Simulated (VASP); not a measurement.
Set up this calculation in VASP 6.6.1, as the native input.

| Property | Result |
| --- | --- |
| Task | single point |
| Functional | PBE |
| Dispersion | D3(BJ) |
| Potentials or basis | VASP PAW PBE potentials, release 64 (Se, Bi_d) |
| Cutoff | 520 eV |
| k mesh | 6 × 6 × 1 |
| Occupations | gaussian, width 0.1 eV |
| Spin | no spin polarisation |
| Dipole correction | yes |
| Further INCAR settings | ALGO = Fast; EDIFF = 1e-06; NBANDS = 32 |

The structure of Bi2Se3 lies in POSCAR:

```
Bi2Se3
1.0
    4.1436098985      0.0000000000      0.0000000000
   -2.0718049493      3.5884714355      0.0000000000
    0.0000000000      0.0000000000     39.9783334071
Se Bi
3 2
Direct
    0.0000000000      0.0000000000      0.4125880682
    0.6666666667      0.3333333333      0.5000000000
    0.3333333333      0.6666666667      0.5874119318
    0.3333333333      0.6666666667      0.4519177611
    0.0000000000      0.0000000000      0.5480822389
```

These files were run (other wordings do the same):

INCAR

```
SYSTEM = Bi2Se3
ALGO = Fast
DIPOL = 0.5 0.5 0.500
EDIFF = 1E-6
ENCUT = 520
GGA = PE
IDIPOL = 3
ISIF = 2
ISMEAR = 0
IVDW = 12
LASPH = .TRUE.
LCHARG = .FALSE.
LDIPOL = .TRUE.
LREAL = .FALSE.
LWAVE = .FALSE.
NBANDS = 32
NELM = 100
PREC = Accurate
SIGMA = 0.1
```

KPOINTS

```
k-points
0
G
  6 6 1
  0 0 0
```

Potentials or basis: VASP PAW PBE potentials, release 64 (Se, Bi_d).

The run is started by

```sh
$ cat potpaw_PBE.64/Se/POTCAR potpaw_PBE.64/Bi_d/POTCAR > POTCAR
$ mpirun -np 1 vasp_std > vasp.out
```

It gave:

The largest force is 0.017 eV/Å and the band gap on the k mesh is 0.96 eV, indirect (least direct gap 1.27 eV). The dispersion energy per atom is -0.317 eV.

Caveat: spin-orbit coupling is left out, which as a rule narrows the gap of such compounds by several tenths of an eV.

It took 3.5 min on 1 thread of Intel(R) Xeon(R) Platinum 8488C (Sapphire Rapids), on a shared host, peak memory 0.66 GiB.
